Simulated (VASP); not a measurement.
A run of VASP 6.6.1 is set up as follows.

The input POSCAR:

```
PbSe
1.0
    0.0000000000      3.0741595371      3.0741595371
    3.0741595371      0.0000000000      3.0741595371
    3.0741595371      3.0741595371      0.0000000000
Pb Se
1 1
Direct
    0.0000000000      0.0000000000      0.0000000000
    0.5000000000      0.5000000000      0.5000000000
```

The input INCAR.step1:

```
ALGO = Normal
EDIFF = 1E-5
ENCUT = 550
GGA = PE
GGA_COMPAT = F
ISMEAR = 0
LASPH = T
LCHARG = F
LREAL = F
LWAVE = T
NBANDS = 17
NELM = 120
PREC = Accurate
SIGMA = 0.01
```

INCAR.step2

```
ALGO = Normal
EDIFF = 1E-6
ENCUT = 550
GGA_COMPAT = F
ISIF = 2
ISMEAR = 0
ISTART = 1
LASPH = T
LCHARG = T
LELF = T
LMIXTAU = T
LREAL = F
LVHAR = T
LWAVE = F
METAGGA = R2SCAN
NBANDS = 17
NELM = 120
PREC = Accurate
SIGMA = 0.01
```

File KPOINTS:

```
k-points
0
Gamma
  6 6 6
```

Potentials or basis: VASP PAW PBE potentials, release 64 (Pb_d, Se).

Command:

```sh
$ cat potpaw_PBE.64/Pb_d/POTCAR potpaw_PBE.64/Se/POTCAR > POTCAR
$ cp INCAR.step1 INCAR
$ mpirun -np 1 vasp_std > vasp.out
$ cp INCAR.step2 INCAR
$ mpirun -np 1 vasp_std > vasp.out
```

(1) What does it give for the pressure?

(2) What does it give for the band gap on the k mesh?

## Answers

(1) 0.8 GPa.

(2) 0.62 eV.

Caveat: the PAW data sets were made with another functional, which shifts forces and pressure a little; spin-orbit coupling is left out, which moves the levels of the heavy elements.

**What was measured.**

From a printed reference work, monograph, for a bulk crystal of PbSe at 300 K: band gap 0.28 eV (direct).

Against the measured gap of PbSe, 0.28 eV (direct; 300 K; a printed reference work, monograph), the calculated 0.62 eV is off by +0.34 eV. 2 values of this kind are on record (0.15 to 0.28 eV); this one was drawn at random. Spin-orbit coupling on Pb, Se is left out. The value is that of r2SCAN on a finite k mesh, which can miss the band edges, without temperature or zero-point motion.

Run time: the r2SCAN single point behind this (2 atoms in its input) took 93 s of wall time on one MPI rank of AMD EPYC (Zen 3). The host was shared, so the time is rough.
